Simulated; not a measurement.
# NbRh$_{3}$ in the program, relaxation

Launch command:

```bash
dft run input.yaml --threads 1 --pin off --max-ram 2560MiB --backend cpu --events-out ev --progress --plain --runs-dir out
```

The input file (plane waves):

```yaml
crystal:
  lattice:
    - [3.831868, 0.0, 0.0]
    - [0.0, 3.831868, 0.0]
    - [0.0, 0.0, 3.831868]
  atoms:
    - { symbol: Nb, position: [0.0, 0.0, 0.0] }
    - { symbol: Rh, position: [0.0, 0.5, 0.5] }
    - { symbol: Rh, position: [0.5, 0.0, 0.5] }
    - { symbol: Rh, position: [0.5, 0.5, 0.0] }
  symmetry: { tolerance: 0.0003 }
kpoints:
  mp_grid: { grid: [5, 5, 5], shift: [0, 0, 0] }
magnetization:
  spin_polarized: false
scf:
  occupations: { method: fermi_dirac, width: 0.0293 }
hamiltonian:
  pseudopotentials: { kind: paw }
  xc: pbe
  hubbard: { sites: [{ species: Rh, l: d, u_eff: 4.0 }], double_counting: fll }
basis:
  ecutwfc: 420
output:
  forces: true
  stress: true
  eigenvalues: true
relax:
  max_steps: 40
  cell: {}
```

Origin of the cell: a known structure type with other elements, at an estimated volume, so it need not be a known compound.

Output (shortened):

```
Nb: projections on atomic orbitals take those of the free atom [Ar 3d10] 4s2 4p6 4d4 5s1, of charge +0.00 (hamiltonian.pseudopotentials.projection_atoms); the dataset's partial waves leave at […]
Rh: projections on atomic orbitals take those of the free atom [Ar 3d10] 4s2 4p6 4d8 5s1, of charge +0.00 (hamiltonian.pseudopotentials.projection_atoms); the dataset's partial waves leave at […]
Pseudopotentials: kind: paw
Pseudopotential: Nb, paw, valence charge 13, recommended cutoff 420 eV (normal), Nb.paw
Pseudopotential: Rh, paw, valence charge 17, recommended cutoff 420 eV (normal), Rh.paw
Functional definition: PBE
  exchange = pbe_x(kappa = kappa, mu = beta*pi^2/3)
  correlation = pbe_c(beta = beta)
Crystal: 4 atoms, lattice volume = 56.264 Å³
Basis set: ecut = 420 eV, 1141 PW (Γ), exchange–correlation on 54×54×54 points (8 copies of the dense FFT grid, shifted against one another)
Bands: 39, of which v1, the nominal top of the filled ones, is band 32 counted from 1 (31 counted from 0)
Symmetry: 48 space group operations
[… 6 lines left out …]
Initial density: superposition of atomic densities (chi_scale 0.1, normalization cell, long waves kept (reshape's long-wave potential 0.00 eV rms))
Functional: x = pbe(κ = 0.804, μ = 0.219515), c = pbe(β = 0.066725)
SCF iter   1: F=—  HF=-23756.138453 eV  Δρ=1.22e-1  dr2=7.97e0
SCF iter   2: F=—  HF=-23754.669004 eV  Δρ=4.63e-2  dr2=1.26e0  defer=16
SCF iter   3: F=—  HF=-23754.544695 eV  Δρ=2.53e-2  dr2=2.49e-1  defer=17
SCF iter   4: F=—  HF=-23754.530770 eV  Δρ=7.81e-3  dr2=2.25e-2  defer=17
SCF iter   5: F=—  HF=-23754.529564 eV  Δρ=1.34e-3  dr2=8.53e-4  defer=17
SCF iter   6: F=—  HF=-23754.529469 eV  Δρ=2.34e-4  dr2=4.68e-5  defer=17
SCF iter   7: F=—  HF=-23754.529465 eV  Δρ=5.37e-5  dr2=2.04e-6  defer=17
SCF iter   8: F=-23754.529465 eV  HF=-23754.529465 eV  Δρ=8.10e-6  dr2=3.55e-8
relax step   1: F+E_penalty+E_count = -23754.529465 eV  Δ(F+E_penalty+E_count) = +0.000e0 eV  max|allowed force component| = 0.0 eV/Å  Δτ_max = 0.0000 Å  P = +13.149 GPa  Ω = 56.264 Å³  (8 SC […]
relax step   2: F+E_penalty+E_count = -23754.514649 eV  Δ(F+E_penalty+E_count) = +1.482e-2 eV  max|allowed force component| = 0.0 eV/Å  Δτ_max = 0.0000 Å  P = -11.393 GPa  Ω = 62.151 Å³  ener […]
relax step   3: F+E_penalty+E_count = -23754.634536 eV  Δ(F+E_penalty+E_count) = -1.051e-1 eV  max|allowed force component| = 0.0 eV/Å  Δτ_max = 0.0000 Å  P = -0.392 GPa  Ω = 59.085 Å³  energ […]
relax step   4: F+E_penalty+E_count = -23754.634701 eV  Δ(F+E_penalty+E_count) = -1.651e-4 eV  max|allowed force component| = 0.0 eV/Å  Δτ_max = 0.0000 Å  P = -0.034 GPa  Ω = 59.000 Å³  energ […]
relax step   5: F+E_penalty+E_count = -23754.636249 eV  Δ(F+E_penalty+E_count) = -1.548e-3 eV  max|allowed force component| = 0.0 eV/Å  Δτ_max = 0.0000 Å  P = -0.037 GPa  Ω = 59.000 Å³  stress off target by 3.67e-2 GPa […]
SCF 5 converged in 6 iterations: F = -23754.636249 eV  dr2 = 1.82e-12
basis re-selected at this cell: Δ(F+E_penalty+E_count) = -1.548e-3 eV, ΔP = -0.003 GPa vs the last step (what re-selecting the basis moved, of the pressure what is left beyond the Pulay corre […]
SCF converged after 6 iterations
Free energy (F): -23754.636249 eV
Harris-Foulkes:  -23754.636249 eV  (|F-HF|=3.64e-12)
Internal energy: -23754.627432 eV  (E = F + TS)
E sigma→0 (E₀):  -23754.631841 eV
Entropy (-TS):   -0.008817 eV (-2.204 meV/atom)
Fermi energy:    20.578479 eV
--- Per-component energies (eV) ---
  E_band       = -361.288895
  E_kinetic    = 2120.831724
  E_local      = -5655.791881  (includes V_loc(G=0)·N_el)
  E_nonlocal   = 1185.853262
  E_hartree    = 1998.742281
  E_xc         = -843.094001
  E_vxc        = -1051.068119  (∫ρ·V_xc dr)
  E_hubbard    = 8.112014  (on-site DFT+U / exact-exchange correction)
  E_vhub       = -33.793336  (the Hubbard potential's part of the band-sum identity)
  E_paw        = -13836.348932  (= ΣΔE_a)
  E_vpaw       = -924.807855  (= ΣTr[D̂ρ^β])
  E_aug_tail   = 0.002690  (compensation charges beyond the density's cutoff)
  E_ewald      = -8732.934589
  E_smearing   = -0.008817  (= −TS)
  Σ components = -23754.636249   (vs F -23754.636249, Δ=0.00e0)
--- Forces (eV/Å), atoms counted from 1 ---
  atom   1  Nb    -0.000000     0.000000     0.000000
  atom   2  Rh     0.000000     0.000000    -0.000000
  atom   3  Rh     0.000000    -0.000000    -0.000000
  atom   4  Rh     0.000000    -0.000000    -0.000000
  max |Σ_I F_I| component: 0.0 eV/Å
--- Stress (GPa, compression-positive) ---
       -0.036731       0.000000       0.000000
        0.000000      -0.036731       0.000000
        0.000000       0.000000      -0.036731
  P = ⅓ Tr σ = -0.0367 GPa (-0.367 kbar)
Occupation matrices written to <dir>
--- Relaxed structure (4 steps of the walk, 3 accepted, 1 SCFs on fresh bases) ---
  F+E_penalty+E_count = -23754.636249 eV   max|allowed force component| = 0.0 eV/Å   (the final SCF, on the basis selected at the relaxed cell)
  cell:  # Å, volume = 58.9998 Å³
    - [3.892992, 0.0, 0.0]
    - [0.0, 3.892992, 0.0]
    - [0.0, 0.0, 3.892992]
  atoms:
    - { symbol: Nb, position: [0.0, 0.0, 0.0] }
    - { symbol: Rh, position: [0.0, 0.5, 0.5] }
    - { symbol: Rh, position: [0.5, 0.0, 0.5] }
    - { symbol: Rh, position: [0.5, 0.5, 0.0] }
```

Caveats: no moments, though an odd count or open d shells may carry them; the k mesh is coarse if the cell is a metal; the relaxation held the start's symmetry, so the end may be a saddle point.

The run took 13 s of wall time on 1 CPU thread(s) of a shared host, from the program's own first density.
